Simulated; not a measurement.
# Relaxing Bi3Rh

All numbers below come from DFT PBE, scalar-relativistic, plane waves, PAW. Cutoff 420 eV, Γ-centred k mesh, Gaussian smearing, no spin polarisation in the final step.

Bi3Rh was placed on the Cu3Au (L1_2) structure type (Pm-3m, No. 221), with Rh in place of Au, Bi in place of Cu, at a guessed volume.

```xyz
4
Lattice="4.7906 0.0000 0.0000 0.0000 4.7906 0.0000 0.0000 0.0000 4.7906" Properties=species:S:1:pos:R:3 pbc="T T T"
Bi    0.0000    2.3953    2.3953
Bi    2.3953    0.0000    2.3953
Bi    2.3953    2.3953    0.0000
Rh    0.0000    0.0000    0.0000
```

Steps on the 10×10×10 mesh (4 atoms). 4 of 5 steps are shown, and the free energy counts from the last. Trial steps that were taken back and renewals of the plane-wave basis can be among the rows.

```
step  ΔF (meV/atom) V (Å³/atom) P (GPa)
   1           17.0        27.49    -3.49
   2            7.2        25.09     2.82
   3           -0.3        26.11    -0.28
   5            0.0        26.01    -0.01
```

A final relaxation ran on a 10×10×10 mesh. The relaxed crystal, Pm-3m (No. 221):

```cif
data_structure
_symmetry_space_group_name_H-M 'Pm-3m'
_symmetry_Int_Tables_number 221
_cell_length_a 4.7034
_cell_length_b 4.7034
_cell_length_c 4.7034
_cell_angle_alpha 90.000
_cell_angle_beta 90.000
_cell_angle_gamma 90.000
_cell_volume 104.05
loop_
_atom_site_label
_atom_site_type_symbol
_atom_site_symmetry_multiplicity
_atom_site_Wyckoff_symbol
_atom_site_fract_x
_atom_site_fract_y
_atom_site_fract_z
_atom_site_occupancy
Bi1 Bi 3 c 0.00000 0.50000 0.50000 1
Rh1 Rh 1 a 0.00000 0.00000 0.00000 1
```

| Property | Result |
| --- | --- |
| Volume per atom | 26.01 Å³ |
| Density | 11.65 g/cm³ |
| Energy over the elements | 0.28 eV/atom |
| Gap on the 10×10×10 mesh | 0 eV (a metal) |

Formation energies are uncorrected and refer to the elements' standard structures at the same level.

The final run used a 10×10×10 mesh on its 4-atom cell and 0.10 eV smearing. For metals, differences of a few meV/atom aren't resolved. Spin–orbit coupling is left out.

A structure relaxed within its symmetry needn't be a true minimum.

Cost: 2 runs of about 1 core-minutes in all, on Intel Xeon Platinum 8488C (Sapphire Rapids) (shared hosts).